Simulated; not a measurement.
Computed with an electronic-structure code, DFT PBE, scalar-relativistic, plane waves, PAW. Cutoff 420 eV, Γ-centred meshes of about 0.25 Å⁻¹ or finer for metals and 0.3 Å⁻¹ for insulators (2π included), Gaussian smearing. No spin polarisation.

All energies are static (0 K, no zero-point motion).

Two forms of MgSnO₂ were relaxed alike.

A. Space group P4mm (No. 99), tetragonal, a = 3.900 Å, c = 5.276 Å. Mg is surrounded by 4 O at 2.01 Å; Sn has 4 O at 2.24 Å; around O lie 2 Mg at 2.01 Å and 2 Sn at 2.24 Å.

B. Space group P4/nmm (No. 129), tetragonal, a = 3.961 Å, c = 9.303 Å. Around Mg lie 4 O at 1.99 Å; Sn has 4 O at 2.28 Å; O on its first site has 4 Mg at 1.99 Å; around O on its second site lie 4 Sn at 2.28 Å and 4 O at 2.80 Å.

Question: Which is lower in energy, and by how much?

Answer: B is lower, by 22 meV/atom. A has space group P4mm (No. 99), 20.1 Å³/atom and a gap of 1.71 eV on its mesh; B has space group P4/nmm (No. 129), 18.2 Å³/atom and a gap of 1.88 eV. Both come from trial cells of a structure search, whose lowest cell (I4mm, 17.6 Å³/atom) lies 64 meV/atom below the lower of the two.

Weakly bound directions are ill-defined at this level, which has no dispersion term (P4mm), and this can change margins and order among such cells. Kohn–Sham gaps at this level usually fall short of measured ones. With atoms moved at random, A (by 86 meV/atom) and B (by 11 meV/atom) fell into a lower structure. Some types were kept out of the candidates beforehand, so the set may lack a known form.

Timing: 3 of the runs behind this (PBE cell relaxation; inputs of 4 to 8 atoms) needed 26 s to 2.4 min of wall time each, on one thread of Intel Xeon at 2.7 GHz. Launch command: `dft run input.yaml --threads 1 --pin off --max-ram 2560MiB --backend cpu --events-out ev --progress --plain --runs-dir out`. The hosts were shared, and the program was a development build.
